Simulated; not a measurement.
Cu Kα1 powder pattern (kinematic, no thermal factors).
2θ (°) (relative intensity): 17.06 (76), 23.67 (100), 34.12 (49), 34.52 (8), 37.30 (16), 38.39 (8), 44.98 (4), 46.22 (14), 48.44 (6), 49.33 (11), 52.85 (2), 53.50 (9), 57.90 (4), 59.55 (2), 61.85 (2), 63.68 (5), 64.42 (2), 64.67 (2), 67.19 (3), 70.69 (1), 71.71 (3), 71.86 (2), 72.80 (3), 74.50 (3), 75.19 (4), 75.96 (4), 76.95 (2), 79.53 (4), 80.58 (1), 82.90 (4), 83.65 (3), 85.66 (1), 86.18 (7), 87.15 (2), 87.96 (3), 89.82 (4)

The pattern is computed from a structure relaxed with DFT PBE, scalar-relativistic, plane waves, PAW. No spin polarisation. Its elements are Be, H.

Problem. Give the structure.

Solution. BeH2.
Space group P6_1 (No. 169). a = 5.996 Å, b = 5.996 Å, c = 5.438 Å, α = 90.00°, β = 90.00°, γ = 120.00°
```
atom  site  symmetry       x       y       z
  Be    6a         1  0.2773  0.4735  0.9133
   H    6a         1  0.4945  0.7056  0.0027
   H    6a         1  0.3575  0.2853  0.9181
```

A pattern alone doesn't exclude other cells with like lines; this is the one computed.

The cell was found from a structure generator's guess, not taken from experiment.

Wall times with 18 atoms in the input, where recorded: PBE cell relaxation, 43 s; PBE single point, 2.1 min. They ran on one thread of Arm Neoverse V1. This isn't a like-for-like benchmark. The hosts were shared with other jobs. The program was a development build.
